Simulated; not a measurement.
Input and output for Ti$_{2}$O (1T layer): DFT, PBE, all-electron LAPW, scalar-relativistic. This run: both vectors of the relaxed plane scaled by 1.03.

The layer was relaxed from a prototype, whose stability wasn't tested.

Command: `dft run input.yaml --threads 1 --pin off --max-ram 3584MiB --backend cpu --events-out ev --progress --plain --runs-dir out` It took 61 s on 1 thread of Intel(R) Xeon(R) 6975P-C (Granite Rapids), on a shared host, peak memory 1.1 GiB.

```yaml
crystal:
  lattice:
    - [3.0824529443, 0.0, 0.0]
    - [-1.5412264721, 2.6694825557, 0.0]
    - [0.0, 0.0, 18.3257]
  atoms:
    - { symbol: O, position: [0.0, 0.0, 0.5] }
    - { symbol: Ti, position: [0.3333333333, 0.6666666667, 0.5634542307] }
    - { symbol: Ti, position: [0.6666666667, 0.3333333333, 0.4365457693] }
kpoints:
  mp_grid: { grid: [15, 15, 1] }
  band_path:
    path:
      - [0.0, 0.0, 0.0]
      - [0.5, 0.0, 0.0]
      - [0.3333333333, 0.3333333333, 0.0]
      - [0.0, 0.0, 0.0]
      - [0.0, 0.0, 0.5]
      - [0.5, 0.0, 0.5]
      - [0.3333333333, 0.3333333333, 0.5]
      - [0.0, 0.0, 0.5]
      - [0.5, 0.0, 0.5]
    npoints: 8
scf:
  occupations: { method: fermi_dirac, width: 0.03 }
hamiltonian:
  xc: pbe
  pseudopotentials: { kind: all_electron, lapw: { basis_error: 0.001 } }
output:
  forces: true
  stress: true
  eigenvalues: true
efield:
  axis: 3
  amplitude: 0
  dipole_correction: true
```

Output:

```
LAPW: plane waves up to 9.472 Å⁻¹, error target 1.0e-3 eV per atom; small_component_spin mean_spin; O in spheres of 0.991 Å, 8 of its electrons in bands, Dirac shells []; Ti in spheres of 1.134 Å, 20 of its electrons in bands, Dirac shells [] (how accurate: hamiltonian.pseudopotentials.lapw.basis_error, Limitations)
Engine: dft
Pseudopotentials: kind: all_electron
Pseudopotential: O, LAPW, valence charge 8, lapw/all_electron/scalar/gaussian/O, Koelling and Harmon's equation, gaussian nucleus
Pseudopotential: Ti, LAPW, valence charge 20, lapw/all_electron/scalar/gaussian/Ti, Koelling and Harmon's equation, gaussian nucleus
Functional definition: PBE
  parameter kappa = 0.804
  parameter beta = 0.06672455060314922
  exchange = pbe_x(kappa = kappa, mu = beta*pi^2/3)
  correlation = pbe_c(beta = beta)
Crystal: 3 atoms, lattice volume = 150.794 Å³
Basis set: ecut = 341.8335287277453 eV, 2179 PW (Γ), exchange–correlation at level 2
Bands: 29, of which v1, the nominal top of the filled ones, is band 24 counted from 1 (23 counted from 0)
Symmetry: 6 space group operations
k-points: 27 of 225 (time reversal used)
Non-local potential: O, projectors of the file, none
Non-local potential: Ti, projectors of the file, none
Initial density: superposition of atomic densities (neutral atoms: chi_scale 0, normalization atom)
Initial wavefunctions: plane waves of lowest kinetic energy (no species holds an atomic orbital)
Functional: x = pbe(κ = 0.804, μ = 0.2195149727645171), c = pbe(β = 0.06672455060314922)
iter 1 solved again at ethr=1.42e-2 eV; its pass at ethr=1.00e-1 eV (dr2=6.84e0 eV) is discarded
SCF iter   1: F=—  HF=-48517.110749 eV  |F-HF|=—  |Δ(HF+E_count)|=         —  Δρ=3.94e-2  dr2=6.97e0  ethr=1.42e-2  p=0.000 e·Å  D=2.32e-14 V/Å  ΔV_dip=-0.00 eV  dr2_dipole=4.92e-12  V_vac-E_F(+/−)=6.86/6.86 eV  ⟨swp⟩=2.0  Hψ=5131  notcnv=0
efield: sawtooth ramp at fractional position 0.9500 (placed from the atoms, in the widest stretch of the axis that holds none; the zero of the levels goes with the place), width 0.1000; the density the first Hamiltonian is built on has a dipole p = -0.000 e·Å; the dipole correction subtracts the counter field D = -6.60e-14 V/Å, which shifts the + side's vacuum level by +0.00 eV against the − side's; the planar-averaged density in the ramp window peaks in size at 4.7e-6 e/Å³
preconditioner: auto → LDOS  [metal: Δε(μ)=0.015 eV  Ē_g=6.605 eV  σ=0.030 eV  W_gap=0.13  n_scr=12 (ndim 8)  ℏωp=10.5 eV  f_vac=0.643  D(μ)=5.12/eV (n_scr^D=44)  β→1.0]
iter 2 solved again at ethr=3.44e-4 eV; its pass at ethr=1.42e-2 eV (dr2=1.65e-1 eV) is discarded
SCF iter   2: F=—  HF=-48514.852654 eV  |F-HF|=—  |Δ(HF+E_count)|=    2.26e0  Δρ=1.66e-2  dr2=1.66e-1  ethr=3.44e-4  p=0.000 e·Å  D=1.27e-6 V/Å  ΔV_dip=-0.00 eV  dr2_dipole=4.07e-13  V_vac-E_F(+/−)=4.98/4.98 eV  ⟨swp⟩=2.9  Hψ=4217  notcnv=0
SCF iter   3: F=—  HF=-48515.155337 eV  |F-HF|=—  |Δ(HF+E_count)|=         —  Δρ=6.05e-3  dr2=1.06e-1  ethr=3.44e-4  p=0.000 e·Å  D=2.32e-7 V/Å  ΔV_dip=-0.00 eV  dr2_dipole=2.25e-13  V_vac-E_F(+/−)=5.07/5.07 eV  ⟨swp⟩=3.0  Hψ=2846  notcnv=0
the basis was enlarged: its passes take 100.3 KiB over the memory plan, 1 of 1 planned eigensolver slots
SCF iter   4: F=—  HF=-48515.160340 eV  |F-HF|=—  |Δ(HF+E_count)|=   5.00e-3  Δρ=1.38e-3  dr2=9.68e-3  ethr=2.21e-4  p=0.000 e·Å  D=2.12e-8 V/Å  ΔV_dip=-0.00 eV  dr2_dipole=6.21e-12  V_vac-E_F(+/−)=4.83/4.83 eV  ⟨swp⟩=3.0  Hψ=2648  notcnv=0
SCF iter   5: F=—  HF=-48515.158203 eV  |F-HF|=—  |Δ(HF+E_count)|=   2.14e-3  Δρ=3.85e-4  dr2=6.09e-4  ethr=2.02e-5  p=-0.000 e·Å  D=-2.37e-8 V/Å  ΔV_dip=0.00 eV  dr2_dipole=3.88e-13  V_vac-E_F(+/−)=4.73/4.73 eV  ⟨swp⟩=3.0  Hψ=2661  notcnv=0
SCF iter   6: F=—  HF=-48515.158216 eV  |F-HF|=—  |Δ(HF+E_count)|=   1.23e-5  Δρ=1.34e-4  dr2=9.30e-5  ethr=1.27e-6  p=-0.000 e·Å  D=-3.95e-8 V/Å  ΔV_dip=0.00 eV  dr2_dipole=7.68e-17  V_vac-E_F(+/−)=4.70/4.70 eV  ⟨swp⟩=2.9  Hψ=2502  notcnv=0
SCF iter   7: F=—  HF=-48515.158179 eV  |F-HF|=—  |Δ(HF+E_count)|=   3.64e-5  Δρ=4.24e-5  dr2=4.53e-6  ethr=1.94e-7  p=-0.000 e·Å  D=-1.82e-8 V/Å  ΔV_dip=0.00 eV  dr2_dipole=2.00e-15  V_vac-E_F(+/−)=4.69/4.69 eV  ⟨swp⟩=3.0  Hψ=2542  notcnv=0
SCF iter   8: F=—  HF=-48515.158182 eV  |F-HF|=—  |Δ(HF+E_count)|=   3.06e-6  Δρ=1.50e-5  dr2=9.49e-7  ethr=9.44e-9  p=-0.000 e·Å  D=-9.91e-9 V/Å  ΔV_dip=0.00 eV  dr2_dipole=2.96e-16  V_vac-E_F(+/−)=4.68/4.68 eV  ⟨swp⟩=3.0  Hψ=2623  notcnv=0
SCF iter   9: F=-48515.158183 eV  HF=-48515.158182 eV  |F-HF|=5.81e-8  |Δ(HF+E_count)|=   2.05e-7  Δρ=4.59e-6  dr2=3.44e-8  ethr=1.98e-9  p=-0.000 e·Å  D=-1.08e-9 V/Å  ΔV_dip=0.00 eV  dr2_dipole=1.39e-16  V_vac-E_F(+/−)=4.68/4.68 eV  ⟨swp⟩=3.0  Hψ=2541  notcnv=0
SCF 1 converged in 9 iterations: F = -48515.158183 eV  dr2 = 3.44e-8
NSCF: frozen V_eff on 65 k-points
efield: sawtooth ramp at fractional position 0.9500 (kept from the solve that this one continues, or follows in the run), width 0.1000; the density the first Hamiltonian is built on has a dipole p = -0.000 e·Å; the dipole correction subtracts the counter field D = -1.08e-9 V/Å, which shifts the + side's vacuum level by +0.00 eV against the − side's; the planar-averaged density in the ramp window peaks in size at 7.4e-7 e/Å³
SCF converged after 9 iterations
Free energy (F): -48515.158183 eV
Harris-Foulkes:  -48515.158182 eV  (|F-HF|=5.81e-8)
Internal energy: -48515.144916 eV  (E = F + TS)
E sigma→0 (E₀):  -48515.151549 eV
Entropy (-TS):   -0.013267 eV (-4.422 meV/atom)
Fermi energy:    0.469908 eV
Dipole field:    D = -0.000000 V/Å  (p = -0.000000 e·Å, saw-weighted, corrected)
Work function:   Φ+ = 4.6795 eV   Φ− = 4.6795 eV
Levels:          The Fermi level and band energies are counted from a zero that moves with the ramp; work functions are not
--- Per-component energies (eV) ---
  E_band       = -9114.887629
  E_kinetic    = 48953.349822
  E_xc         = -2527.396905
  E_efield     = 0.000000  (sawtooth field / dipole correction)
  E_electrostatic = -94941.097833  (all electrons and nuclei)
  E_smearing   = -0.013267  (= −TS)
  E_closure    = 0.000000  (closes the sum)
  E_atoms      = -48494.145604  (free atoms, spherical and without spin; not in F)
  Σ components = -48515.158183   (vs F -48515.158183, Δ=0.00e0)
  Basis errors (estimates in eV, not in F): energy 5.1e-4 per atom: plane waves 4.3e-4 (2.6e-4 summed), levels above the bands 2.6e-24, relativity 2.6e-8, radial functions 8.0e-5, core shells 8.2e-12; eigenvalues (radial functions only) 1.6e-6; not estimated: angular momenta, meshes, grids; target (lapw.basis_error) 1.0e-3; muffin-tin radii O 0.991 Å, Ti 1.134 Å
--- Forces (eV/Å), atoms counted from 1 ---
  atom   1  O      0.00000000    -0.00000000    -0.00000002
  atom   2  Ti     0.00000000     0.00000000    -0.61031217
  atom   3  Ti    -0.00000000     0.00000000     0.61031216
  max |Σ_I F_I| component: 2.51e-8 eV/Å
--- Stress (GPa, compression-positive) ---
       -2.951113       0.000000       0.000000
        0.000000      -2.951113      -0.000000
        0.000000      -0.000000      -1.507933
  P = ⅓ Tr σ = -2.4701 GPa (-24.701 kbar)
--- Band table (eV; the first three rows and the last of 27) ---
  k-point 0: bands = ["-531.2225", "-531.2225", "-508.5364", "-438.5254", "-438.5254", "-438.5002", "-438.5002", "-438.5002", "-438.5002", "-57.0110", "-56.9451", "-33.6047", "-33.1978", "-33.0645", "-33.0645", "-33.0211", "-33.0211", "-20.7973", "-7.4327", "-6.3032", "-6.3032", "-1.5281", "-0.0604", "0.4349", "0.5670", "0.5670", "1.0756", "1.5809", "1.5809"]
  k-point 1: bands = ["-531.2225", "-531.2225", "-508.5364", "-438.5254", "-438.5254", "-438.5002", "-438.5002", "-438.5002", "-438.5002", "-57.0085", "-56.9438", "-33.5998", "-33.2012", "-33.0776", "-33.0701", "-33.0343", "-33.0221", "-20.7829", "-7.3803", "-6.3964", "-6.3077", "-1.3944", "-0.1182", "0.3093", "0.4733", "0.6227", "1.1992", "1.5512", "1.7118"]
  k-point 2: bands = ["-531.2225", "-531.2225", "-508.5364", "-438.5254", "-438.5254", "-438.5002", "-438.5002", "-438.5002", "-438.5002", "-57.0013", "-56.9405", "-33.5860", "-33.2147", "-33.1120", "-33.0848", "-33.0698", "-33.0260", "-20.7430", "-7.2365", "-6.6357", "-6.3220", "-1.0559", "-0.2618", "-0.0557", "0.5791", "0.7770", "1.3565", "1.5567", "1.6652"]
  k-point 26: bands = ["-531.2225", "-531.2225", "-508.5364", "-438.5254", "-438.5254", "-438.5002", "-438.5002", "-438.5002", "-438.5002", "-56.9290", "-56.9290", "-33.4158", "-33.4010", "-33.4010", "-33.2118", "-33.1707", "-33.1707", "-20.4653", "-7.2329", "-7.2329", "-6.4090", "-0.1467", "-0.1467", "0.0233", "1.0106", "1.5032", "1.5032", "2.5085", "2.5085"]
```
